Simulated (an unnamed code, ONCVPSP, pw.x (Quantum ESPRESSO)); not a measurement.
**Ge (Z = 32): does the ONCV potential hold in the solid?**

Ge (Z = 32), optimised norm-conserving Vanderbilt (ONCV), made with ONCVPSP 4.0.1 (PBE, scalar-relativistic). Core [Ar] 3d10, reference 4s1.5 4p2.5. Waves: 4s: rc 1.50 bohr, ncon 4, nbas 8, qcut 3.8 1/bohr, 2 projectors, debl 0.4 Ha; 4p: rc 1.55 bohr, ncon 3, nbas 6, qcut 5.5 1/bohr, 1 projector. Local part: polynomial inside 1.45 bohr (lpopt 5, dvloc0 0 Ha). Core correction: Teter function, fcfact 1.75, rcfact 1.75.

In the s channel the program set the typed energies aside and used -0.449, 0.250 Ha.

Atomic tests: cutoffs needed: 9.9 Ha and 33 Ha (the cutoffs (Ha) at which the residual kinetic energy of the hardest occupied pseudo-wave falls to 1 and 0.1 mHa per electron); ghost test: no bound ghost flagged; GHOST(+) flagged for s at 73.9 eV; largest excitation error: -180 meV (all-electron minus pseudo) for 4s2 4p0, out of 4 test configurations.

Crystal test: diamond Ge in pw.x 7.5, no spin, 8³ k-points, Fermi–Dirac smearing 0.01 Ry, cutoffs 80/320 Ry. The reference is all-electron LAPW (unnamed code) with the same functional, mesh and smearing; V0 and B0 come from Birch–Murnaghan fits to the pressures at five volumes. Errors are pseudo minus all-electron; Δ is the rms difference of the E(V) curves that follow from these fits, minima aligned, over ±6 % about the mean V0. Mesh and smearing are coarse, so the numbers serve the comparison and aren't converged zero-temperature values; the lattice is a test structure that the element need not adopt.

All-electron: a0 = 5.765 Å (V0 = 23.95 Å³/atom), B0 = 57.6 GPa.

Task: How far does the potential miss the all-electron equation of state?

Result: mean pressure error (GPa): -6.55. The pressure does not cross zero within the volumes sampled, so no fit is given. This is a poor potential for the solid.

| V (Å³/atom) | P all-electron (GPa) | P pseudo (GPa) |
| --- | --- | --- |
| 22.753 | 3.34 | -4.14 |
| 23.352 | 1.55 | -5.43 |
| 23.951 | 0.00 | -6.50 |
| 24.550 | -1.34 | -7.42 |
| 25.149 | -2.50 | -8.21 |

Task: At the middle volume, how do free energy and pressure move when the wave cutoff is lowered (ecutrho kept at four times it)?

Result:

```json
{"cutoff (Ry)": "36", "shift of F (meV/atom)": "+10.4", "shift of P (GPa)": "-0.19"}
{"cutoff (Ry)": "48", "shift of F (meV/atom)": "+6.8", "shift of P (GPa)": "-0.02"}
{"cutoff (Ry)": "64", "shift of F (meV/atom)": "+2.2", "shift of P (GPa)": "-0.07"}
```

The run at the middle volume (29 k-points, 7 iterations) took about 32 s on one core of a shared host (Intel(R) Xeon(R) Processor @ 2.60GHz, 24 threads, 32 GiB, load 27).
